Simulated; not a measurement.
The calculation used an electronic-structure code, DFT PBE, scalar-relativistic, plane waves, PAW. Settings: cutoff 420 eV, Γ-centred meshes spaced at most about 0.3 Å⁻¹ (2π included), Gaussian smearing. No spin polarisation in the final relaxations.

All energies are static (0 K, no zero-point motion).

Two forms of InGa2N3 were relaxed alike.

A.

```
CELL_PARAMETERS angstrom
-1.57735 1.57735 6.62372
1.57735 -1.57735 6.62372
1.57735 1.57735 -6.62372
ATOMIC_POSITIONS crystal
In 0.00000 0.00000 0.00000
Ga 0.67232 0.67232 0.00000
Ga 0.32768 0.32768 0.00000
N 0.82595 0.82595 0.00000
N 0.50000 0.50000 0.00000
N 0.17405 0.17405 0.00000
```

B.

```
CELL_PARAMETERS angstrom
3.12285 0.00000 0.00000
-1.56143 2.70447 0.00000
0.00000 0.00000 7.68570
ATOMIC_POSITIONS crystal
In 0.00000 0.00000 0.50000
Ga 0.33333 0.66667 0.15882
Ga 0.66667 0.33333 0.84118
N 0.00000 0.00000 0.00000
N 0.66667 0.33333 0.31283
N 0.33333 0.66667 0.68717
```

Task: Which would you expect to be lower, and how large is the difference?

Result: B is lower, by 22 meV/atom. A has In and Ga ordered on rock salt sites, space group I4/mmm (No. 139), 11.0 Å³/atom and a gap of 0.19 eV on its mesh; B has In and Ga ordered on rock salt sites, space group P-3m1 (No. 164), 10.8 Å³/atom and a gap of 0.33 eV. Counting N atoms around Ga and In (those within 1.25 times the shortest such distance or 1.15 times the sum of covalent radii; a plus sign parts nearer from farther groups), A has In 6, Ga 1+5 and B has In 6, Ga 6. Even the lower one lies +0.19 eV/atom against the reference forms of the elements (uncorrected), so neither is stable at this level. In A, around In lie 6 N at 2.23–2.31 Å; Ga has 1 N at 2.04 Å and 5 N at 2.23–2.28 Å; N on a site of symmetry 4mm has 1 Ga at 2.04 Å, 4 Ga at 2.23 Å and 1 In at 2.31 Å; 1 more site not described. In B, In has 6 N at 2.31 Å; around Ga lie 6 N at 2.16–2.18 Å; N on a site of symmetry -3m has 6 Ga at 2.18 Å; 1 more site not described. Both come from invented guesses.

Kohn–Sham gaps at this level usually fall short of measured ones. Cells relaxed within their symmetry can be saddle points.

Run times: of two of the runs behind this (PBE cell relaxation; inputs of 6 atoms), the shorter took 25 s of wall time and the longer 99 s, on one thread of Intel Xeon Platinum 8488C (Sapphire Rapids). Launch command: `dft run input.yaml --threads 1 --pin off --max-ram 2560MiB --backend cpu --events-out ev --progress --plain --runs-dir out`. The hosts were shared, so the times are rough. The program was a development build.
